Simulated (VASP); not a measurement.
Here is a VASP 6.6.1 calculation.

The input POSCAR:

```
AlGaN2
1.0
   -3.1458871979      0.0000000000      0.0000000000
    0.0000000000      0.0000000000     -5.0905950467
    0.0000000000     -5.4463863660      0.0000000000
  Al              Ga              N
     2     2     4
Direct
     0.5000000000000000    0.0022504544477219    0.1689322724143952
     0.0000000000000000    0.5022504544477220    0.3310677275856048
     0.0000000000000000    0.0013981253247139    0.6645425940869290
     0.5000000000000000    0.5013981253247138    0.8354574059130710
     0.5000000000000000    0.6276473498369506    0.1743430924091319
     0.0000000000000000    0.6187040703906206    0.6597390915215062
     0.0000000000000000    0.1276473498369506    0.3256569075908681
     0.5000000000000000    0.1187040703906206    0.8402609084784938
```

INCAR.step1

```
  ALGO = Normal
  EDIFF = 1E-8
  EDIFFG = -0.002
  ENCUT = 600
  GGA = PS
  IBRION = 2
  ISIF = 3
  ISMEAR = 0
  KPAR = 4
  LASPH = T
  LCHARG = F
  LREAL = F
  LWAVE = F
  NELM = 80
  NSW = 40
  PREC = Accurate
  SIGMA = 0.03
```

INCAR.step2

```
  ALGO = Normal
  EDIFF = 1E-8
  ENCUT = 600
  GGA = PS
  IBRION = 6
  ISIF = 2
  ISMEAR = 0
  KPAR = 4
  LASPH = T
  LCHARG = F
  LREAL = F
  LWAVE = F
  NELM = 80
  NFREE = 2
  NSW = 1
  POTIM = 0.015
  PREC = Accurate
  SIGMA = 0.03
```

The input KPOINTS:

```
k-points
0
Gamma
  6 4 4
```

Potentials or basis: VASP PAW PBE potentials, release 64 (Al, Ga_d, N).

Command:

```sh
$ cat potpaw_PBE.64/Al/POTCAR potpaw_PBE.64/Ga_d/POTCAR potpaw_PBE.64/N/POTCAR > POTCAR
$ cp INCAR.step1 INCAR
$ mpirun -np 4 vasp_std > vasp.out
$ cp CONTCAR POSCAR
$ cp INCAR.step2 INCAR
$ mpirun -np 4 vasp_std > vasp.out
```

Problem. Estimate the highest phonon frequency at Γ, LO-TO splitting left out.

Solution. 715 cm⁻¹.

Phonon frequencies in cm⁻¹ (negative: imaginary):
```
              q point                                                                                frequencies
(0.000, 0.000, 0.000)  0 0 0 157 165 176 235 266 286 390 408 490 547 563 581 582 609 637 651 654 656 697 708 715
```

The PBEsol phonon run behind this took 7.1 min of wall time on 4 MPI ranks of Intel Xeon 6975P-C (Granite Rapids). The host was shared, so the time is rough.
